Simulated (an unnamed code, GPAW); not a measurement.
# KH with PBE in single-zeta orbitals from a Python script

These are simulated results from GPAW 26.7.0, not measurements. The cell was built from a prototype and was relaxed with r2SCAN in plane waves (unnamed code). Not every such cell is a known phase. All runs are without spin polarisation.

Space group F-43m (No. 216), cubic; conventional cell a = 6.208 Å, 29.91 Å³ an atom. K has 4 H at 2.69 Å; H has 4 K at 2.69 Å.

The basis is minimal: single zeta, one radial function for each shell that the log's basis lists. It describes the filled bands fairly and the empty ones poorly.

Input script:

```python
import json
from ase import Atoms
from gpaw import GPAW, PW, FermiDirac

atoms = Atoms(['K', 'H'],
              cell=[[0.0, 3.104229, 3.104229], [3.104229, 0.0, 3.104229], [3.104229, 3.104229, 0.0]],
              scaled_positions=[[0.0, 0.0, 0.0], [0.25, 0.25, 0.25]],
              pbc=True)
calc = GPAW(mode='lcao', basis='sz(dzp)', h=0.2, xc='PBE', kpts={'size': (6, 6, 6), 'gamma': True},
            occupations=FermiDirac(0.02), maxiter=100, legacy_gpaw=True, txt='gpaw.txt')
atoms.calc = calc
res = {'energy': atoms.get_potential_energy(force_consistent=True)}
res['electrons'] = calc.get_number_of_electrons()
res['k'] = calc.get_ibz_k_points().tolist()
res['levels'] = [calc.get_eigenvalues(kpt=i).tolist() for i in range(len(res['k']))]
points = [[0.0, 0.0, 0.0], [-0.5, -0.5, 0.0], [-0.375, -0.375, 0.25], [-0.375, 0.0, 0.375], [0.0, 0.0, 0.5], [-0.5, -0.25, 0.25], [0.0, 0.5, 0.5]]
bands = calc.fixed_density(kpts=points, symmetry='off', txt='bands.txt')
res['points'] = [bands.get_eigenvalues(kpt=i).tolist() for i in range(len(points))]
json.dump(res, open('results.json', 'w'))
print('free energy (eV):', round(res['energy'], 5))
```

Command: `python run.py`.

The log gpaw.txt, trimmed of paths, versions and times, then the last line on the terminal. An iter line gives the energy in eV and the logarithms of the changes of orbitals (plane waves alone) and density (c: converged):

```
___ ___ ___ _ _ _
 |   |   |_  | | | |

 | | | | | . | | | |

 |__ |  _|___|_____|  26.7.0
 |___|_|

Input parameters:
  basis: sz(dzp)
  h: 0.2
  kpts: {gamma: True,
         size: (6, 6, 6)}
  maxiter: 100
  mode: lcao
  occupations: {fixmagmom: False,
                name: fermi-dirac,
                width: 0.02}
  xc: PBE

System changes: positions, numbers, cell, pbc, initial_charges, initial_magmoms

Initialize ...

species:
  K:
    name:    Potassium
    Z:       19.0
    valence: 9
    core:    10
    charge:  0.0  # [|e|]
    compensation charges:
      type: gauss
      rc: 0.35  # [Å]
      lmax: 2
    cutoffs:
      filter: 1.91  # [Å]
      core: 1.27  # [Å]
    projectors
    | kind |    occ | energy [eV] | rcut [Å] |

    |------|--------|-------------|----------|

    |   3s |  2.000 |     -35.338 |    1.122 |

    |   4s |  1.000 |      -2.319 |    1.122 |

    |   3p |  6.000 |     -18.813 |    1.106 |

    |    p |        |       8.398 |    1.106 |

    |    d |        |       0.000 |    0.937 |

    LCAO basis set for K:
      Name: sz(dzp)
      Number of radial functions: 4
      Number of spherical harmonics: 8
        l=0, rc=4.2656 Bohr: 3s-sz confined orbital
        l=0, rc=13.1094 Bohr: 4s-sz confined orbital
        l=1, rc=5.0312 Bohr: 3p-sz confined orbital
        l=1, rc=16.0000 Bohr: 4p-sz confined orbital
      Number of RI-basis functions 0

  H:
    name:    Hydrogen
    Z:       1.0
    valence: 1
    core:    0
    charge:  0.0  # [|e|]
    compensation charges:
      type: gauss
      rc: 0.15  # [Å]
      lmax: 2
    cutoffs:
      filter: 0.85  # [Å]
      core: 0.53  # [Å]
    projectors
    | kind |    occ | energy [eV] | rcut [Å] |

    |------|--------|-------------|----------|

    |   1s |  1.000 |      -6.494 |    0.476 |

    |    s |        |      20.717 |    0.476 |

    |    p |        |       0.000 |    0.476 |

    LCAO basis set for H:
      Name: sz(dzp)
      Number of radial functions: 1
      Number of spherical harmonics: 1
        l=0, rc=6.4219 Bohr: 1s-sz confined orbital
      Number of RI-basis functions 0

Reference energy: -16394.743381  # eV

Spin-paired calculation

Convergence criteria:
 Maximum [total energy] change in last 3 cyles: 0.0005 eV / valence electron
 Maximum integral of absolute [dens]ity change: 0.0001 electrons / valence electron
 Maximum integral of absolute [eigenst]ate change: 4e-08 eV^2 / valence electron
 Maximum number of scf [iter]ations: 100
 (Square brackets indicate name in SCF output, whereas a 'c' in
 the SCF output indicates the quantity has converged.)

Symmetries present (total): 24

  ( 1  0  0)  ( 1  0  0)  ( 1  0 -1)  ( 1  0 -1)  ( 1 -1  0)  ( 1 -1  0)
  ( 0  1  0)  ( 0  0  1)  ( 0  1 -1)  ( 0  0 -1)  ( 0 -1  1)  ( 0 -1  0)
  ( 0  0  1)  ( 0  1  0)  ( 0  0 -1)  ( 0  1 -1)  ( 0 -1  0)  ( 0 -1  1)

  ( 0  1  0)  ( 0  1  0)  ( 0  1 -1)  ( 0  1 -1)  ( 0  0  1)  ( 0  0  1)
  ( 1  0  0)  ( 0  0  1)  ( 1  0 -1)  ( 0  0 -1)  ( 1  0  0)  ( 0  1  0)
  ( 0  0  1)  ( 1  0  0)  ( 0  0 -1)  ( 1  0 -1)  ( 0  1  0)  ( 1  0  0)

  ( 0  0 -1)  ( 0  0 -1)  ( 0 -1  1)  ( 0 -1  1)  ( 0 -1  0)  ( 0 -1  0)
  ( 1  0 -1)  ( 0  1 -1)  ( 1 -1  0)  ( 0 -1  0)  ( 1 -1  0)  ( 0 -1  1)
  ( 0  1 -1)  ( 1  0 -1)  ( 0 -1  0)  ( 1 -1  0)  ( 0 -1  1)  ( 1 -1  0)

  (-1  1  0)  (-1  1  0)  (-1  0  1)  (-1  0  1)  (-1  0  0)  (-1  0  0)
  (-1  0  1)  (-1  0  0)  (-1  1  0)  (-1  0  0)  (-1  1  0)  (-1  0  1)
  (-1  0  0)  (-1  0  1)  (-1  0  0)  (-1  1  0)  (-1  0  1)  (-1  1  0)

216 k-points: 6 x 6 x 6 Monkhorst-Pack grid + [1/12,1/12,1/12]
16 k-points in the irreducible part of the Brillouin zone
       k-points in crystal coordinates                weights
   0:     0.00000000    0.00000000    0.00000000          1/216
   1:     0.16666667    0.16666667    0.00000000          6/216
   2:     0.16666667    0.16666667    0.16666667          8/216
   3:     0.33333333    0.16666667    0.16666667         12/216
   4:     0.33333333    0.33333333   -0.33333333         12/216
   5:     0.33333333    0.33333333    0.00000000          6/216
   6:     0.33333333    0.33333333    0.16666667         24/216
   7:     0.33333333    0.33333333    0.33333333          8/216
   8:     0.50000000    0.33333333   -0.33333333         24/216
   9:     0.50000000    0.33333333   -0.16666667         12/216
          ...
  15:     0.50000000    0.50000000    0.50000000          4/216

Wave functions: LCAO
  Diagonalizer: Serial LAPACK
  Atomic Correction: dense with blas
  Data-type: complex

Occupation numbers: Fermi-Dirac:
  width: 0.0200  # eV

Eigensolver
   LCAO using direct dense diagonalizer

Densities:
  Coarse grid: 16*16*16 grid
  Fine grid: 32*32*32 grid
  Total Charge: 0.000000

Density mixing:
  Method: separate
  Backend: msr1
  Linear mixing parameter: 0.05
  old densities: 10
  Width of damping distribution: 1.1
  Damping of long wavelength oscillations: 20

Hamiltonian:
  XC and Coulomb potentials evaluated on a 32*32*32 grid
  Using the PBE Exchange-Correlation functional
  Interpolation: tri-quintic (5. degree polynomial)
  Poisson solver: FastPoissonSolver using
    Stencil: 12*3+1=37 point O(h^6) finite-difference Laplacian
    FFT axes: [np.int64(0), np.int64(1), np.int64(2)]
    FST axes: []

XC parameters: PBE with 2 nearest neighbor stencil

Total number of cores used: 1

Number of atoms: 2
Number of atomic orbitals: 9
Number of bands in calculation: 6
Number of valence electrons: 10
Bands to converge: occupied
Positions:
   0 K      0.000000    0.000000    0.000000    ( 0.0000,  0.0000,  0.0000)
   1 H      1.552115    1.552115    1.552115    ( 0.0000,  0.0000,  0.0000)

Unit cell:
           periodic     x           y           z      points  spacing
  1. axis:    yes    0.000000    3.104229    3.104229    16     0.2240
  2. axis:    yes    3.104229    0.000000    3.104229    16     0.2240
  3. axis:    yes    3.104229    3.104229    0.000000    16     0.2240

  Lengths:   4.390043   4.390043   4.390043
  Angles:   60.000000  60.000000  60.000000

Effective grid spacing dv^(1/3) = 0.2444

iter:   1    -4.899263        c
iter:   2    -4.764970        c -0.96
iter:   3    -4.069345        c -0.99
iter:   4    -4.069118        c -1.91
iter:   5    -4.072386c       c -2.06
iter:   6    -4.072349c       c -3.09
iter:   7    -4.072347c       c -3.61
iter:   8    -4.072347c       c -4.62c

Converged after 8 iterations.

Energy contributions relative to reference atoms: (reference = -16394.743381)

Kinetic:         -4.702822
Potential:       +4.608152
External:        +0.000000
XC:              -4.107071
Entropy (-ST):   -0.000000
Local:           +0.129394
SIC:             +0.000000
--------------------------
Free energy:     -4.072347
Extrapolated:    -4.072347

Showing only first 2 kpts
 Kpt  Band  Eigenvalues  Occupancy
  0     3    -13.61477    2.00000
  0     4     -2.13770    2.00000
  0     5      5.50429    0.00000

  1     3    -13.62784    2.00000
  1     4     -1.77660    2.00000
  1     5      5.18080    0.00000

Fermi level: 0.10897

Gap: 3.471 eV
Transition (v -> c):
  (s=0, k=12, n=4, [0.50, 0.50, 0.00]) -> (s=0, k=15, n=5, [0.50, 0.50, 0.50])
Direct/indirect transitions are different
Direct gap: 3.914 eV
Transition at: (s=0, k=15, n=4, [0.50, 0.50, 0.50])

free energy (eV): -4.07235
```

The gap in the log is over the mesh alone; results.json adds the listed points. PBE in single-zeta orbitals gives a gap of 3.47 eV. On the same cell, plane-wave PBE (unnamed code, 8×8×8 k points and the special points) gives a gap of 3.65 eV and r2SCAN a gap of 3.95 eV; on shared hosts these took about 2 and 6.3 core-seconds on the 2-atom cell. Semilocal gaps usually lie below measured ones.
